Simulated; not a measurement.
**Lattice vibrations of Ru₂Pt at Γ**

These are results of an electronic-structure code, DFT PBE, scalar-relativistic, plane waves, PAW, not measurements. Settings: 420 eV plane-wave cutoff, Γ-centred 18×18×8 mesh, Fermi-Dirac smearing of 0.15 eV. No spin polarisation. Phonons by linear response, acoustic sum rule imposed.

Equilibrium structure at this level:
```xyz
3
Lattice="2.7291 0.0000 0.0000 -1.3646 2.3635 0.0000 0.0000 0.0000 6.7307" Properties=species:S:1:pos:R:3 pbc="T T T"
Ru    0.0000    1.5757    2.3344
Ru    1.3646    0.7878    4.3963
Pt    0.0000    0.0000    0.0000
```

It was reached by relaxing an invented guess, and it needn't be the stable form of this composition. In a metal, frequencies depend on the k mesh and the smearing, soft modes most. Spin–orbit coupling is left out, which matters for heavy elements.

(1) Is this structure stable against zone-centre distortions?

(2) List the optical modes at Γ (i marks imaginary ones).

Results:

(1) Yes, at Γ: no optical mode is imaginary. Strains and other wave vectors aren't tested by this run.

(2)
```json
{"frequency (THz)": "2.35", "degeneracy": "2"}
{"frequency (THz)": "4.26", "degeneracy": "2"}
{"frequency (THz)": "5.17", "degeneracy": "1"}
{"frequency (THz)": "7.52", "degeneracy": "1"}
```

Time and hardware: the PBE phonon run behind this needed 11 min of wall time on one thread of Intel Xeon Platinum 8488C (Sapphire Rapids), with a peak memory of 2.2 GiB. Launch command: `dft run input.yaml --threads 1 --pin off --max-ram 2560MiB --backend cpu --events-out ev --progress --plain --runs-dir out`. The host was shared, so the time is rough. The program was a development build.
